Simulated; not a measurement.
input.yaml (unnamed code)

```yaml
crystal:
  lattice:
    - [2.748625474, 0.0, 0.0]
    - [-1.374312737, 2.380379486, 0.0]
    - [0.0, 0.0, 4.4579354011]
  atoms:
    - { symbol: Ir, position: [0.3333333333, 0.6666666667, 0.25] }
    - { symbol: Ir, position: [0.6666666667, 0.3333333333, 0.75] }
hamiltonian:
  xc: hse06
  pseudopotentials:
    kind: paw
    paw:
      Ir: "pseudopotentials/Ir.paw"
basis:
  ecutwfc: 420
  fft_grid_basis: typed
kpoints:
  mp_grid: { grid: [7, 7, 4], shift: [0, 0, 0] }
magnetization:
  spin_polarized: false
scf:
  occupations: { method: fermi_dirac, width: 0.1 }
```

and its output:

```
Engine: dft, aarch64-unknown-linux-gnu
Pseudopotentials: kind: paw
Pseudopotential: Ir, paw, valence charge 17, recommended cutoff 420 eV (normal) 
Functional definition: HSE06
  parameter a = 0.25
  parameter omega = 0.11/bohr
  exchange = pbe_x - a*pbe_x_sr(omega) + a*exact_x_sr(omega)
  correlation = pbe_c
Crystal: 2 atoms, lattice volume = 29.167 Å³
Basis set: ecut = 420 eV, 573 PW (Γ)
Bands: 21, of which v1, the nominal top of the filled ones, is band 17 counted from 1 (16 counted from 0)
Symmetry: 24 space group operations
Space group: P63/mmc (ITA 194), of the structure as read, at distance tolerance 3.1e-5 Å
k-points: 24 of 196
Non-local potential: Ir, projectors of the file, l = 0: 3, l = 1: 2, l = 2: 2, l = 3: 1
PAW form: soft (Blöchl's): semilocal exchange-correlation on the pseudo side does not see the compensation charge
PAW frozen core: Ir, regenerated for the run's functional, and the local potential with it (the file was generated under x = pbe(κ = 0.804, μ = 0.2195149727645171), c = pbe(β = 0.06672455060314922))
PAW one-centre angular grid: Ir, 590 points (default); XC on 64 Gauss nodes
Initial density: superposition of atomic densities (neutral atoms: chi_scale 0, normalization atom), corrected by the library's trained network
Initial wavefunctions: pseudopotential atomic-orbital guess
Functional: x = pbe(κ = 0.804, μ = 0.2195149727645171), c = pbe(β = 0.06672455060314922), warm-up for x = pbe(κ = 0.804, μ = 0.2195149727645171) + 0.25 (exact − pbe) at short range (hse, ω = 0.20786987370883472 Å⁻¹), c = pbe(β = 0.06672455060314922); HSE06 as pw.x's `hse` composes it (authors' and Libxc's form: `xc: wpbeh`)
SCF iter   1: F=—  HF=-23870.598278 eV  |F-HF|=—  |Δ(HF+E_count)|=         —  Δρ=1.13e-2  dr2=2.42e-2  ethr=1.77e-3  ⟨swp⟩=5.8  Hψ=1892  notcnv=0
iter 2 solved again at ethr=3.21e-6 eV; its pass at ethr=7.11e-5 eV (dr2=1.09e-3 eV) is discarded
SCF iter   2: F=—  HF=-23870.594709 eV  |F-HF|=—  |Δ(HF+E_count)|=   3.57e-3  Δρ=3.79e-3  dr2=1.09e-3  ethr=3.21e-6  ⟨swp⟩=2.0  Hψ=2160  notcnv=0
SCF iter   3: F=—  HF=-23870.595937 eV  |F-HF|=—  |Δ(HF+E_count)|=   1.23e-3  Δρ=1.46e-3  dr2=1.39e-4  ethr=3.21e-6  ⟨swp⟩=3.0  Hψ=1009  notcnv=0
SCF iter   4: F=—  HF=-23870.596191 eV  |F-HF|=—  |Δ(HF+E_count)|=   2.54e-4  Δρ=7.04e-5  dr2=9.55e-7  ethr=4.10e-7  ⟨swp⟩=3.0  Hψ=1166  notcnv=0
SCF iter   5: F=—  HF=-23870.596191 eV  |F-HF|=—  |Δ(HF+E_count)|=   1.45e-7  Δρ=1.43e-5  dr2=2.43e-8  ethr=2.81e-9  ⟨swp⟩=3.2  Hψ=1185  notcnv=0
SCF iter   6: F=-23870.596191 eV  HF=-23870.596191 eV  |F-HF|=5.42e-10  |Δ(HF+E_count)|=   2.02e-9  Δρ=1.66e-6  dr2=6.86e-10  ethr=7.15e-11  ⟨swp⟩=3.0  Hψ=1196  notcnv=0
SCF 1 converged in 6 iterations: F = -23870.596191 eV  dr2 = 6.86e-10
Initial density: handed on by an earlier stage of this run
Initial wavefunctions: those handed on with the density
Functional: x = pbe(κ = 0.804, μ = 0.2195149727645171) + 0.25 (exact − pbe) at short range (hse, ω = 0.20786987370883472 Å⁻¹), c = pbe(β = 0.06672455060314922); HSE06 as pw.x's `hse` composes it (authors' and Libxc's form: `xc: wpbeh`)
Exchange kernel: α = 0.2500, screened, ω = 0.2079 Å⁻¹, Wigner–Seitz truncation, v(0) = 1043.0112 eV·Å³, q-mesh 7×7×4, nearest image of the exchange supercell L = 17.83 Å, pair-density grid 15×15×20, without the augmentation charges, whose exchange is taken in its separable form by FFT convolution over the k-point mesh (sized by the pseudopotential files, 16×16×30 at the most), smooth part of the exact exchange by density-matrix convolution
Frozen-core exchange: fock
iter 1 solved again at ethr=1.01e-5 eV; its pass at ethr=1.00e-1 eV (dr2=3.43e-3 eV) is discarded
SCF iter   1: F=—  HF=-23873.720509 eV  |F-HF|=—  |Δ(HF+E_count)|=         —  Δρ=5.42e-3  dr2=3.93e-3  ethr=1.01e-5  ⟨swp⟩=4.1  Hψ=2212  notcnv=0
SCF iter   2: F=—  HF=-23873.719101 eV  |F-HF|=—  |Δ(HF+E_count)|=   1.41e-3  Δρ=1.97e-3  dr2=4.76e-4  ethr=1.01e-5  ⟨swp⟩=3.0  Hψ=1234  notcnv=0
SCF iter   3: F=—  HF=-23873.721189 eV  |F-HF|=—  |Δ(HF+E_count)|=   2.09e-3  Δρ=1.05e-3  dr2=7.80e-5  ethr=7.83e-7  ⟨swp⟩=3.2  Hψ=1329  notcnv=0
SCF iter   4: F=—  HF=-23873.721162 eV  |F-HF|=—  |Δ(HF+E_count)|=   2.70e-5  Δρ=3.16e-4  dr2=1.38e-5  ethr=2.10e-7  ⟨swp⟩=2.0  Hψ=959  notcnv=0
SCF iter   5: F=-23873.721203 eV  HF=-23873.721204 eV  |F-HF|=6.27e-7  |Δ(HF+E_count)|=   4.26e-5  Δρ=1.52e-4  dr2=1.93e-6  ethr=1.85e-8  ⟨swp⟩=3.2  Hψ=1329  notcnv=0
SCF 2 stopped early in 5 iterations: F = -23873.721203 eV  dr2 = 1.93e-6
hybrid outer 1: dexx = +2.537e-3 eV, tail = 1.35e-5 eV
Exchange kernel: α = 0.2500, screened, ω = 0.2079 Å⁻¹, Wigner–Seitz truncation, v(0) = 1043.0112 eV·Å³, q-mesh 7×7×4, nearest image of the exchange supercell L = 17.83 Å, pair-density grid 15×15×20, without the augmentation charges, whose exchange is taken in its separable form by FFT convolution over the k-point mesh (sized by the pseudopotential files, 16×16×30 at the most), smooth part of the exact exchange by density-matrix convolution
Frozen-core exchange: fock
SCF iter   1: F=—  HF=-23873.721211 eV  |F-HF|=—  |Δ(HF+E_count)|=         —  Δρ=8.73e-5  dr2=4.27e-7  ethr=1.99e-7  ⟨swp⟩=3.8  Hψ=1140  notcnv=0
iter 2 solved again at ethr=1.09e-10 eV; its pass at ethr=1.16e-9 eV (dr2=3.72e-8 eV) is discarded
SCF iter   2: F=-23873.721211 eV  HF=-23873.721211 eV  |F-HF|=1.10e-8  |Δ(HF+E_count)|=   1.39e-7  Δρ=2.63e-5  dr2=6.38e-8  ethr=1.09e-10  ⟨swp⟩=2.0  Hψ=2114  notcnv=0
SCF 3 converged in 2 iterations: F = -23873.721211 eV  dr2 = 6.38e-8
hybrid outer 2: dexx = +1.998e-7 eV, tail = 1.47e-7 eV, Δε = 8.15e-4 eV (about 9.52e-5 eV left of the loop's levels)
hybrid SCF converged: 2 outer / 7 inner (+6 warm-up), last move |dexx| = 2.00e-7 eV, tail = 1.47e-7 eV
Stability not checked: this state was not tested for a lower state beside it, because the functional holds exact exchange (a hybrid, or Hartree-Fock), whose exchange loop this test does not read (fock_operator; see scf.lower_state_search)
Free energy (F): -23873.721211 eV
Frozen-core exchange: fock
Harris-Foulkes:  -23873.721211 eV  (|F-HF|=1.10e-8)
Internal energy: -23873.692000 eV  (E = F + TS)
E sigma→0 (E₀):  -23873.706606 eV
Entropy (-TS):   -0.029210 eV (-14.605 meV/atom)
Fermi energy:    24.688016 eV
--- Per-component energies (eV) ---
  E_band       = -269.518488
  E_kinetic    = 1242.993919
  E_local      = -2192.376805  (includes V_loc(G=0)·N_el)
  E_nonlocal   = 147.091879
  E_hartree    = 835.836733
  E_xc         = -425.952737
  E_vxc        = -473.805315  (∫ρ·V_xc dr)
  E_exx        = -113.579328  (= α·E_x^exact, valence–valence)
  E_paw        = -18443.898141  (= ΣΔE_a)
  E_vpaw       = -437.939633  (= ΣTr[D̂ρ^β])
  E_aug_tail   = 0.000111  (compensation charges beyond the density's cutoff)
  E_ewald      = -4919.406339
  E_core_change = -4.401292  (= ΣΔE_core)
  E_smearing   = -0.029210  (= −TS)
  E_closure    = -0.000000  (closes the sum)
  Σ components = -23873.721211   (vs F -23873.721211, Δ=3.64e-12)
--- Band table (eV; the first three rows and the last of 24) ---
  k-point 0: bands = ["-72.6421", "-72.5687", "-28.5749", "-27.8578", "-27.8578", "-27.7225", "-27.7225", "-27.6948", "12.6233", "15.7436", "20.1341", "20.2167", "20.2167", "20.8950", "20.8950", "21.7268", "21.7268", "23.7635", "24.9892", "24.9892", "32.5208"]
  k-point 1: bands = ["-72.6314", "-72.5795", "-28.4496", "-27.8381", "-27.8381", "-27.8273", "-27.7422", "-27.7422", "13.3606", "15.7572", "19.8585", "19.9977", "19.9977", "20.5660", "20.5660", "21.7023", "22.5452", "22.5452", "24.8174", "24.8174", "35.5484"]
  k-point 2: bands = ["-72.6056", "-72.6056", "-28.1421", "-28.1421", "-27.7900", "-27.7900", "-27.7900", "-27.7900", "15.0051", "15.0051", "19.7691", "19.7691", "20.0746", "20.0746", "20.0746", "20.0746", "23.9288", "23.9288", "23.9288", "23.9288", "38.7649"]
  k-point 23: bands = ["-72.5551", "-72.5551", "-28.4362", "-28.4362", "-28.1892", "-28.1892", "-27.8800", "-27.8800", "17.3753", "17.3753", "18.8381", "18.8381", "19.9846", "19.9846", "21.7728", "21.7728", "25.2793", "25.2793", "30.5835", "30.5835", "34.1393"]
```

Command:

```sh
dft run input.yaml --threads 4 --pin off --max-ram 8192MiB --backend cpu --events-out ev --progress --plain --runs-dir out
```

On 4 threads of Arm Neoverse V1 (shared host) this took about 5 s of wall time and 14 s of CPU time, with 0.9 GiB at the peak.
